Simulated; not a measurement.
**Cu3Ni: rattling a relaxed structure**

It was reached by relaxing an invented guess, and it needn't be the stable form of this composition.

Method: DFT PBE, scalar-relativistic, plane waves, PAW. Settings: cutoff 420 eV, Γ-centred mesh 14×14×14 on the computed 4-atom cell, Gaussian smearing of 0.10 eV; no spin polarisation.

The cell below (4 atoms, space group Pm-3m (No. 221)) is relaxed within its symmetry.

```
CELL_PARAMETERS angstrom
3.59611 0.00000 0.00000
0.00000 3.59611 0.00000
0.00000 0.00000 3.59611
ATOMIC_POSITIONS crystal
Cu 0.00000 0.50000 0.50000
Cu 0.50000 0.00000 0.50000
Cu 0.50000 0.50000 0.00000
Ni 0.00000 0.00000 0.00000
```

For the test a repeat of it with 8 atoms (edges 3.60, 3.60, 7.19 Å) was strained at random (σ = 1.5 % a component), the atoms were moved at random (σ = 0.15 Å), and all was relaxed again on a coarse 6×6×4 mesh (in the run’s order of axes) with 0.20 eV smearing, with no symmetry imposed.

Trial moments died out on the coarse mesh, so the last step has no spin; another magnetic start might hold.

Question: What happens?

Answer: It returns, within 1 meV/atom of the unmoved cell on that mesh and with the same symmetry when read at 0.1 Å (P4/mmm at 0.01 Å, so small strains and shifts remain). No instability shows in this cell; modes of other wave vectors, which need another repeat, aren't tested.

Wall times with 4 to 8 atoms in the input, where recorded: PBE single point (2 runs), 11 to 12 s each; PBE cell relaxation (2 runs), 53 s to 6.1 min each. They ran on one thread of Arm Neoverse V2. Launch command: `dft run input.yaml --threads 1 --pin off --max-ram 2560MiB --backend cpu --events-out ev --progress --plain --runs-dir out`. Each time covers all that its run computed. The hosts were shared, and the program was a development build.
